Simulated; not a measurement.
LaF₃: the change of pressure with volume ratio

All results are calculated. Plane-wave density functional theory, PAW datasets, Gaussian smearing 0.05 eV: equation of state, the given cell scaled in volume with shape and atoms relaxed at each volume.

The cell before it is scaled or strained (space group P6_3/mmc, No. 194):
```
LaF3
1.0
      4.1982     0.0000     0.0000
     -2.0991     3.6357     0.0000
      0.0000     0.0000     7.3846
La F
2 6
Direct
  0.33330 0.66670 0.25000
  0.66670 0.33330 0.75000
  0.00000 0.00000 0.25000
  0.00000 0.00000 0.75000
  0.33330 0.66670 0.92150
  0.66670 0.33330 0.42150
  0.66670 0.33330 0.07850
  0.33330 0.66670 0.57850
```

Settings of every row: paw set soft_2; functional PBE; spin treatment none; moment partition spheres; spin axis none; wave cutoff 420 eV; k mesh 8x8x4; symmetry use detected.

Atom hubbard u: 0 on all atoms.

| row | volume ratio | V (Å³/atom) | pressure (GPa) | energy above given cell (meV per atom) |
| --- | --- | --- | --- | --- |
| 1 | 0.945 | 13.314 | 6.937 | 15.92 |
| 2 | 0.96 | 13.526 | 4.823 | 8.18 |
| 3 | 0.98 | 13.807 | 2.276 | 1.98 |
| 4 | 1 | 14.089 | ? | ? |
| 5 | 1.02 | 14.371 | -2.009 | 1.76 |
| 6 | 1.04 | 14.653 | -3.798 | 6.92 |
| 7 | 1.07 | 15.075 | -6.096 | 20.06 |
| 8 | 1.1 | 15.498 | -7.981 | 38.73 |

Question: what pressure should row 4 give?

Worked fit of pressure. Take u = (V_r/V)^(2/3) − 1 with V_r = 14.371 Å³ an atom, which is twice the finite (Eulerian) strain; such expansions in the strain, on which the Birch-Murnaghan equation of state is built, carry the rest volume and the bulk modulus. The shown rows have u = 0.05225, 0.04123, 0.02705, 0, -0.01287, -0.03138, -0.04909. Least squares give pressure = −2.0107 + 145.585 × u + 489.41 × u² GPa; a straight line predicts inner rows, each left out in turn, worse (root mean square 0.45 against 0.0069 GPa). The rows lie off it by 0.005, -0.001, -0.009, 0.002, 0.005, 0.001, -0.003 (root mean square 0.0046 GPa). The pressure vanishes at u = 0.0132, or V = 14.09 Å³ an atom, and there the bulk modulus with shape and atoms relaxed is B = −V dP/dV = (2/3)(1 + u) dP/du = 107 GPa. The withheld row has u = 0.0133, so the fit gives −2.0107 + 145.585 × (0.0133) + 489.41 × (0.0133)² = 0.012 GPa.

The calculation gave 0.006 GPa. The fit lies 0.006 GPa (100 % of the value, 0.04 % of the column's range) above it; its largest miss of a shown row is 0.009 GPa.

The other values of row 4: energy above given cell 0 meV per atom.

Wall-clock times with 8 atoms in the input, where recorded: PBE fixed-volume relaxation (7 runs), 8.8 to 11 s each; PBE single point, 23 s. They ran on 4 threads of Arm Neoverse V1. Launch command: `dft run input.yaml --threads 4 --pin off --max-ram 8192MiB --backend cpu --events-out ev --progress --plain --runs-dir out`. This isn't a like-for-like benchmark. The hosts were shared, and the program was a development build.
